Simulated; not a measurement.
**Zn$_{2}$NCl: reading a single point**

```xyz
16
Lattice="5.9822 0.0000 0.0000 0.0000 7.3552 0.0000 0.0000 0.0000 5.8592" Properties=species:S:1:pos:R:3 pbc="T T T"
Cl    2.5072    2.7921    2.2015
Cl    3.4750    4.5631    5.1311
Cl    0.4839    6.4697    5.1311
Cl    5.4983    0.8855    2.2015
Zn    3.7773    5.0180    2.0156
Zn    2.2049    2.3373    4.9451
Zn    5.1961    1.3403    4.9451
Zn    0.7862    6.0149    2.0156
Zn    2.8834    7.1259    3.8407
Zn    3.0988    0.2293    0.9111
Zn    0.1077    3.4483    0.9111
Zn    5.8746    3.9069    3.8407
N     2.5843    6.4248    2.1943
N     3.3979    0.9304    5.1239
N     0.4068    2.7472    5.1239
N     5.5755    4.6080    2.1943
```

Level: r2SCAN, no spin polarisation; 500 eV; 5×4×5 Γ-centred mesh; cold occupations (width 0.2938 eV); the program, fixed geometry.

(1) What is the band gap?

(2) Is the cell too large or too small?

(3) Describe some of the short contacts.

(4) Which element gives electrons and which takes them?

(5) What is the character of the valence top and the conduction bottom?

Origin: a known structure type with other elements, at an estimated volume, so it need not be a known compound. Caveats: an odd or shifted mesh can miss the band edges, so this level's true gap may be smaller; wide smearing.

## Answers

(1) The gap on the k mesh is 2.97 eV; the mesh may miss the band edges, so the true gap of this level can be smaller.

(2) The pressure is 6.3 GPa (compression positive), so with the atoms held at these fractions the cell would first expand. The principal stresses 5.5, 6.6, 6.8 GPa differ, so its shape would change too.

(3) Zn–N at 1.80 Å: least valence density 0.95 e/Å³ and ELF 0.38 there. Cl–Zn at 2.57 Å: least valence density 0.26 e/Å³ and ELF 0.15 there. These are pseudo-fields; inside the PAW spheres they differ from the all-electron ones.

(4) Bader charges in e: Zn +1.11, N -1.49, Cl -0.73. In the mean Zn gives up most and N takes most.

(5) Within 0.7 eV of the edges, the states project mainly on N p (53 %), Cl p (22 %) and Zn d (17 %) below the gap and on Zn s (53 %) and N s (26 %) above it.

Cost: the run behind this (16 atoms in its input) took 10 min of wall time on one thread (processor not recorded). Launch command: `dft run input.yaml --threads 1 --pin off --max-ram 2560MiB --backend cpu --events-out ev --progress --plain --runs-dir out`. The program was a development build.
